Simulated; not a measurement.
**Strain and the gap of ZnSe (zincblende)**

Zincblende ZnSe, relaxed with r2SCAN. Space group F-43m (No. 216), cubic; conventional cell a = 5.665 Å, 22.72 Å³ an atom. Zn has 4 Se at 2.45 Å; Se has 4 Zn at 2.45 Å.

The axes x, y and z are those of this cell:
```yaml
crystal:
  lattice:
    - [0.00000, 2.83242, 2.83242]
    - [2.83242, 0.00000, 2.83242]
    - [2.83242, 2.83242, 0.00000]
  atoms:
    - { symbol: Zn, position: [0.00000, 0.00000, 0.00000] }
    - { symbol: Se, position: [0.25000, 0.25000, 0.25000] }
```

Unstrained: With PBE the gap is 1.294 eV and direct, at Γ. The r2SCAN gap is direct at Γ: 1.869 eV. With HSE06 the gap is 2.422 eV and direct, at Γ. Meshes: PBE 8×8×8, r2SCAN 8×8×8, HSE06 6×6×6. Strains are changes of length per length, and xy shears are angles. After each strain the atoms were relaxed again with r2SCAN within the symmetry that the strain leaves, so tilts or polar shifts that break it weren't tested; points keep the names that they have in the unstrained zone. (Simulation; spin polarisation is off.)

Changes of the least gap in eV (an overlap counts as a negative gap):
```
                                                                    strain  volume change (%)  space group     PBE  r2SCAN   HSE06  energy rise, r2SCAN (meV/atom)
                              xy shear, engineering strain (angle) +0.82 %                0.0         Imm2  -0.024  -0.025  -0.026                             0.2
epitaxial +1.48 % in the plane normal to [111], free normal strain -0.89 %               +2.1          R3m  -0.167  -0.178  -0.186                             4.0
                                                  uniaxial -1.81 % along z               -1.8        I-4m2  +0.029  +0.033  +0.036                             2.2
```

Xy shear, engineering strain (angle) +0.82 %. HSE06: the gap goes from 2.422 to 2.396 eV (-0.026 eV); with r2SCAN the top three valence levels at Γ, degenerate before, become 1+1+1 from the top over 49 meV. Stress change with r2SCAN, compression positive: xx 0.00, yy 0.00, zz 0.00, xy -0.34 GPa.

Epitaxial +1.48 % in the plane normal to [111], free normal strain -0.89 %. HSE06: the gap goes from 2.422 to 2.236 eV (-0.186 eV); with r2SCAN the top three valence levels at Γ, degenerate before, become 1+2 from the top over 126 meV. Stress change with r2SCAN, compression positive: xx -1.28, yy -1.28, zz -1.28, xy +0.63, xz +0.63, yz +0.63 GPa.

Uniaxial -1.81 % along z, other directions held. HSE06: the gap goes from 2.422 to 2.458 eV (+0.036 eV); with r2SCAN the top three valence levels at Γ, degenerate before, become 1+2 from the top over 68 meV. Stress change with r2SCAN, compression positive: xx +1.02, yy +1.02, zz +1.67 GPa.

The runs are scalar-relativistic, without spin-orbit coupling.

The meshes of the hybrids are coarse, so their gaps aren't converged to the digits shown.

The splittings at Γ are without spin-orbit coupling, which regroups them where it is of like size or larger.

Wall times with 2 atoms in the input: PBE single point (4 runs), 1.8 to 2.6 s each; r2SCAN single point (4 runs), 3.8 to 6 s each; HSE06 single point (4 runs), 41 to 90 s each. They ran on 4 threads of Intel Xeon at 2.5 GHz (Skylake/Cascade Lake), where recorded. Launch command of the longest: `dft run input.yaml --threads 4 --pin off --max-ram 4608MiB --backend cpu --events-out ev --progress --plain --runs-dir out`. Each time covers all that its run computed. Some hosts were shared, so the times are rough. The program was a development build.
